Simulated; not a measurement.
**Levels of theory for LaSb (zincblende)**

All numbers come from a plane-wave code. Simulation only: non-magnetic, and no claim that this is the phase found in nature.

LaSb (zincblende), relaxed with r2SCAN. The symmetry is F-43m (No. 216, cubic); conventional cell a = 7.274 Å, 48.11 Å³ an atom. Around La lie 4 Sb at 3.15 Å; around Sb lie 4 La at 3.15 Å.

```
La Sb
1.0
     0.00000    3.63697    3.63697
     3.63697    0.00000    3.63697
     3.63697    3.63697    0.00000
La Sb
1 1
Direct
  0.00000 0.00000 0.00000
  0.25000 0.25000 0.25000
```

Gaps on the r2SCAN cell, each the least over its mesh and the special points:
```tsv
level	k mesh	gap (eV)	kind	edges	least direct gap (eV)	rough cost
LDA	6×6×6	1.23	direct	W	1.23	3 core-seconds
PBE	6×6×6	1.31	direct	W	1.31	6 core-seconds
PBE+SOC	6×6×6	1.22	indirect	X → W	1.22	17 core-seconds
r2SCAN	6×6×6	1.54	direct	W	1.54	8 core-seconds
HSE06	4×4×4	1.84	direct	W	1.84	90 core-seconds
HSE06+SOC	4×4×4	1.73	indirect	X → W	1.74	9 core-minutes
DDH-PBE0	4×4×4	1.85	direct	W	1.85	2.1 core-minutes
PBE0	4×4×4	2.48	direct	W	2.48	90 core-seconds
r2SCAN0	4×4×4	2.63	direct	W	2.63	2.5 core-minutes
Hartree-Fock	4×4×4	6.66	indirect	X → W	6.67	110 core-seconds
```
PBE: smearing of 0.02 eV; the others have fixed occupations.
Wave cutoffs: 420 eV, 500 eV (r2SCAN, r2SCAN0).
Costs come from shared machines and give only the order; PBE's includes the band path.

With HSE06 the gap is 1.84 eV and direct, at W. Spin-orbit coupling changes the PBE gap by -0.09 eV, to 1.22 eV; at Γ the threefold valence level splits into a fourfold and a twofold level 0.38 eV apart, the fourfold one on top. Spin-orbit coupling changes the HSE06 gap by -0.10 eV, to 1.73 eV; at Γ the threefold valence level splits into a fourfold and a twofold level 0.42 eV apart, the fourfold one on top.

r2SCAN covers 43 % of the step from PBE to HSE06, while HSE06 needs about 11 times r2SCAN's cost (on a coarser mesh). For gaps to 0.1 eV, spin-orbit coupling (up to 0.10 eV here) has to be included. Direct and least gap lie within 0.04 eV at some levels, so the kind of gap isn't settled.

r2SCAN (ground state on 6×6×6): The electronic dielectric tensor ε∞ is 7.53 in all directions. Born charges, averaged over directions: La +3.07, Sb -3.07 e. PBE (ground state on 6×6×6): The electronic dielectric tensor ε∞ is 8.36 in all directions. Born charges, averaged over directions: La +3.06, Sb -3.06 e.

On the PBEsol cell (a = 7.182 Å), with PBEsol: The optical mode at Γ lies at 139 cm⁻¹ without the longitudinal term. With the long-range field the highest mode reaches 167 cm⁻¹. ε∞: 8.68 in all directions. With the ions relaxed, ε⁰ is 12.6 in all directions. Born charges, averaged over directions: La +3.04, Sb -3.04 e.

Only the levels marked +SOC include spin-orbit coupling.

The meshes of the hybrids are coarse, so their gaps aren't converged to the digits shown.
